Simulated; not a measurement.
This script drives the program through its Python package.

Script `lual3_transition.py`:
```python
# -*- coding: utf-8 -*-
"""Enthalpies of two structures of LuAl3 under pressure."""

import dft as az
import numpy as np
from tabulate import tabulate


def reo3(a_site, b_site, a):
    return (
        az.Lattice.cubic(a)
        .space_group(221)
        .atom(a_site, (0, 0, 0))
        .atom(b_site, (0.5, 0, 0))
    )


def cu3au(A, B, a):
    return (
        az.Lattice.cubic(a)
        .space_group(221)
        .atom(A, (0, 0, 0))
        .atom(B, (0, 0.5, 0.5))
    )


def compute(name, crystal, pressure=0.0):
    calc = (
        crystal.calculation()
        .scf(tolerance=1e-08)
        .functional("pbesol")
        .basis(520)
        .kpoints(spacing=0.27)
        .occupations("gaussian", width=0.1)
    )
    calc = calc.relax(force_tolerance=0.03, cell=True, pressure=pressure)
    return calc.run()


def volume_per_atom(outcome):
    return abs(np.linalg.det(outcome.lattice.cell_ang)) / len(outcome.lattice.sites)

phases = {}
phases["ReO3"] = reo3("Lu", "Al", 4.55)
phases["Cu3Au"] = cu3au("Lu", "Al", 4.17)

# enthalpy per atom at each pressure
pressures = [0, 15, 30, 45]
enthalpy, volume = {name: [] for name in phases}, {name: [] for name in phases}
for p in pressures:
    for name, crystal in phases.items():
        o = compute(name, crystal, pressure=p)
        volume[name].append(volume_per_atom(o))
        enthalpy[name].append(o.report["energy_sigma0_ev"] / len(o.lattice.sites) + p * volume[name][-1] / 160.21766)
gap = np.array(enthalpy["Cu3Au"]) - np.array(enthalpy["ReO3"])
rows = [(p, va, vb, 1000 * d) for p, va, vb, d in zip(pressures, volume["ReO3"], volume["Cu3Au"], gap)]
print(tabulate(rows, headers=["P (GPa)", "V ReO3 (A^3/atom)", "V Cu3Au (A^3/atom)", "H(Cu3Au) - H(ReO3) (meV/atom)"], floatfmt=".4f", tablefmt="simple"))
crossings = [p0 - g0 * (p1 - p0) / (g1 - g0) for p0, p1, g0, g1 in zip(pressures, pressures[1:], gap, gap[1:]) if g0 * g1 < 0]
print("crossing near", [round(float(p), 1) for p in crossings], "GPa") if crossings else print("no crossing in this range")
```

It is started by `python lual3_transition.py`. How long does it take on 1 thread of Arm Neoverse V2 (shared host), and how much memory does it need?

It took about 2.1 min, with a peak of 0.54 GiB, for 8 runs of the engine.

```console
$ python lual3_transition.py
DeckWarning: relax.cell: scf.convergence.dr2_threshold = 1e-8 eV is looser than the 4e-10 eV advised for a relaxation that steers and ends on the stress (1e-10 eV for each atom of the cell: 4). What an SCF threshold leaves in a stress goes as its square root, and in the free energy as the threshold itself, and one [...]
  P (GPa)    V ReO3 (A^3/atom)    V Cu3Au (A^3/atom)    H(Cu3Au) - H(ReO3) (meV/atom)
---------  -------------------  --------------------  -------------------------------
        0              42.9758               17.8213                       -1941.4456
       15              27.6995               15.5794                       -3509.5726
       30              22.8403               14.2677                       -4451.0251
       45              20.1089               13.3257                       -5162.1355
no crossing in this range
```
(Warnings from the package without file and line, shortened.)

What to keep in mind:
- Absolute energies stand on the zero of these potentials, so only differences at equal settings mean something.
- At a fixed pressure a relaxation lowers the enthalpy F + PV, while F alone can rise.
- Only these two structures are compared, at zero temperature and with their symmetry kept; either may be hypothetical, and another phase may be lower than both. Differences under about 40 meV an atom lie within the error of mesh and functional.
- The cells are prototypes set up for this calculation and needn't exist.

(A comment or docstring line of the script was reworded after the run, the code is as it ran; lines on the test bed's own set-up are left out of the output.)
